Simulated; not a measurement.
## How an unstable CsLi3 structure lowers its energy

Theory: DFT PBE, scalar-relativistic, plane waves, PAW. Settings: cutoff 420 eV, Γ-centred meshes no coarser than 0.19 Å⁻¹ for metals and 0.3 Å⁻¹ for insulators (2π included), Gaussian smearing.

The start was the Cu3Au (L1_2) type (Pm-3m, No. 221), relaxed within its symmetry. A cell of 8 atoms (2 times the primitive one) was then disturbed at random, relaxed without symmetry and relaxed once more on a fine mesh. The k mesh leaves about 4 meV/atom of noise in metals.

Before:

Space group Pm-3m (No. 221). a = 5.439 Å, b = 5.439 Å, c = 5.439 Å, α = 90.00°, β = 90.00°, γ = 90.00°
```tsv
atom	site	symmetry	x	y	z
Cs	1a	m-3m	0.0000	0.0000	0.0000
Li	3c	4/mm.m	0.0000	0.5000	0.5000
```

After:

```
Cs Li
1.0
     2.59756   -4.61788    0.00000
     2.59756    4.61788    0.00000
     0.00000    0.00000   14.16974
Cs Li
2 6
Direct
  0.16131 0.83869 0.75000
  0.83869 0.16131 0.25000
  0.16685 0.83315 0.47309
  0.83315 0.16685 0.97309
  0.50000 0.50000 0.00000
  0.50000 0.50000 0.50000
  0.16685 0.83315 0.02691
  0.83315 0.16685 0.52691
```

**Question.** Is this a distortion of the same structure or a reconstruction, and what lowers the energy?

**Answer.** A reconstruction, from Pm-3m (No. 221) to Cmcm (No. 63). Each Cs has on average 14 Li contacts in place of 12, longer on average (3.85 → 4.44 Å).

**Question.** What does it gain?

**Answer.** 189 meV/atom, with the volume going from 40.23 to 42.49 Å³/atom. Against the elements the energy goes from 0.33 to 0.14 eV/atom, so the compound stays hypothetical.

Cost: 4 runs of about 23 core-minutes in all, on Intel Xeon Platinum 8259CL (Skylake/Cascade Lake) (shared hosts).